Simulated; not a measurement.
This is a single-point calculation with a plane-wave code on InSbTe₃ on the sites of the tetradymite structure (relaxed group C2/m); the level of theory is r2SCAN. Cell and atoms come from a relaxation with r2SCAN+rVV10.

Input file:
```yaml
crystal:
  lattice:
    - [10.2740380293, -2.1284996044, -0.0589066525]
    - [10.2740380293, 2.1284996044, -0.0589066525]
    - [-0.8780504382, 0.0, 7.3006888131]
  atoms:
    - { symbol: Sb, position: [0.9026373127, 0.9026373127, 0.3036105223] }
    - { symbol: In, position: [0.5955743847, 0.5955743847, 0.1998748461] }
    - { symbol: Te, position: [0.1740861391, 0.1740861391, 0.3887557317] }
    - { symbol: Te, position: [0.3223912726, 0.3223912726, 0.1032994321] }
    - { symbol: Te, position: [0.0, 0.0, 0.0] }
    - { symbol: In, position: [0.4044256153, 0.4044256153, 0.8001251539] }
    - { symbol: Sb, position: [0.0973626873, 0.0973626873, 0.6963894777] }
    - { symbol: Te, position: [0.6776087274, 0.6776087274, 0.8967005679] }
    - { symbol: Te, position: [0.8259138609, 0.8259138609, 0.6112442683] }
    - { symbol: Te, position: [0.5, 0.5, 0.5] }
kpoints:
  mp_grid: { grid: [6, 6, 4] }
  band_path:
    path:
      - [0.0, 0.0, 0.0]
      - [-0.2609003626, 0.2609003626, 0.0]
      - [-0.7390996374, -0.2609003626, 0.0]
      - [-0.5, -0.5, 0.0]
      - [-0.5, -0.5, 0.5]
      - [-0.7429102295, -0.2570897705, 0.5]
      - [-0.2570897705, 0.2570897705, 0.5]
      - [0.0, 0.0, 0.5]
      - [-0.5, 0.0, 0.5]
      - [0.0, 0.0, 0.1]
      - [-0.0260900363, 0.0260900363, 0.0]
    npoints: 1
hamiltonian:
  xc: r2scan
scf:
  occupations: { method: fermi_dirac, width: 0.02 }
  n_extra_bands: 6
output:
  forces: true
  stress: true
  eigenvalues: true
```

Command: `dft run input.yaml --threads 2 --pin off --max-ram 18432MiB --backend cpu --events-out ev --progress --plain --runs-dir out`. Wall time 68 s on 2 threads of AMD EPYC 7R13 Processor (Zen 3), with other jobs on the host, load about 1.7 per core; peak host memory 2 GiB.

Q: Predict the output.

A: What the program printed (shortened):
```
scf.n_extra_bands = 6 over 76 filled bands (N_el = 152.0): the run solves 82 bands
Pseudopotential: Sb, paw, valence charge 15, recommended cutoff 500 eV (meta_gga)
Pseudopotential: In, paw, valence charge 13, recommended cutoff 500 eV (meta_gga)
Pseudopotential: Te, paw, valence charge 16, recommended cutoff 500 eV (meta_gga)
Functional definition: r2SCAN
Crystal: 10 atoms, lattice volume = 319.087 Å³
Basis set: ecut = 500 eV, 8083 PW (Γ), FFT grids on a1−a2, a2, a3
Symmetry: 4 space group operations
Space group: C2/m (ITA 12)
k-points: 47 of 144
NSCF: frozen V_eff on 11 k-points
Free energy (F): -66193.363655 eV
Internal energy: -66193.361278 eV  (E = F + TS)
E sigma→0 (E₀):  -66193.362467 eV
Entropy (-TS):   -0.002377 eV (-0.238 meV/atom)
Fermi energy:    8.606598 eV
--- Forces (eV/Å), atoms counted from 1 ---
  atom   1  Sb    -0.01710      0.00000    -0.00155
  atom   2  In      0.01388      0.00000      0.00171
  atom   3  Te    -0.02373      0.00000      0.00243
  atom   4  Te      0.02277      0.00000      0.00626
  atom   5  Te      0.00000      0.00000      0.00000
  atom   6  In    -0.01388      0.00000    -0.00171
  atom   7  Sb      0.01710      0.00000      0.00155
  atom   8  Te    -0.02277      0.00000    -0.00626
  atom   9  Te      0.02373      0.00000    -0.00243
  atom  10  Te      0.00000      0.00000      0.00000
--- Stress (GPa, compression-positive) ---
        0.879753       0.000000       0.002311
        0.000000       0.887384       0.000000
        0.002311       0.000000       0.898189
  P = ⅓ Tr σ = 0.8884 GPa (8.884 kbar)
```
Iteration counts and the last digits belong to this one run.

Levels at the listed points, from bands.tsv (eV from the Fermi energy, bands near the gap, counted from 0):
```tsv
# k_distance	band_71	band_72	band_73	band_74	band_75	band_76	band_77	band_78	band_79
# fermi_ev = 8.606598
# [0, 0, 0] at k_distance = 0.000000
# [-0.2609003626, 0.2609003626, 0] at k_distance = 0.770160
# [-0.7390996374, -0.2609003626, 0] at k_distance = 1.085003
# [-0.5, -0.5, 0] at k_distance = 1.790809
# [-0.5, -0.5, 0.5] at k_distance = 2.221427
# [-0.7429102295, -0.2570897705, 0.5] at k_distance = 2.938482
# [-0.2570897705, 0.2570897705, 0.5] at k_distance = 3.249507
# [0, 0, 0.5] at k_distance = 4.008418
# [-0.5, 0, 0.5] at k_distance = 4.762318
# [0, 0, 0.1] at k_distance = 5.583147
# [-0.0260900363, 0.0260900363, 0] at k_distance = 5.698684
# levels_relative_to = fermi_ev
0.000	-0.958	-0.885	-0.680	-0.525	-0.045	0.191	0.971	1.158	1.798
0.770	-1.685	-1.560	-0.899	-0.793	-0.401	0.882	1.170	2.140	2.240
1.085	-1.685	-1.560	-0.899	-0.793	-0.401	0.882	1.170	2.140	2.240
1.791	-0.827	-0.791	-0.791	-0.764	-0.522	1.169	1.386	1.647	1.653
2.221	-1.390	-1.082	-0.896	-0.666	-0.274	0.761	0.785	1.664	2.570
2.938	-1.445	-1.301	-1.067	-0.889	-0.830	-0.168	1.307	1.565	1.852
3.250	-1.445	-1.301	-1.067	-0.889	-0.830	-0.168	1.307	1.565	1.852
4.008	-1.075	-0.668	-0.626	-0.595	-0.485	1.172	1.247	1.899	2.012
4.762	-1.810	-1.256	-1.069	-0.769	-0.557	-0.340	1.215	1.499	1.807
5.583	-0.998	-0.896	-0.672	-0.567	0.135	0.223	1.022	1.237	1.761
5.699	-1.010	-0.766	-0.688	-0.680	0.083	0.207	1.230	1.274	1.811
```
In order the rows are Γ, C, C₂, Y₂, M₂, D, D₂, A, L₂, A–Γ (0.80), Γ–C (0.10).

With r2SCAN the bands overlap by 0.47 eV (counted from 1, band 76 peaks at A–Γ (0.80 of the way from A) and band 77 bottoms out at L₂): no gap. The gap is the least over the mesh and the extra points. With the atoms held, the mean pressure is +0.89 GPa (compression positive). The largest force is 0.02 eV/Å.

No spin polarisation. The prototype was imposed, so other structures may be more stable.

No spin-orbit coupling is included; it can move band edges with weight on the heavy atoms by tenths of an eV.

Overlapping bands make a metal at that level, for which these meshes are coarse; small forces, stresses and energy differences are uncertain. A small overlap in a semilocal functional can be an artefact that a hybrid or GW lifts.
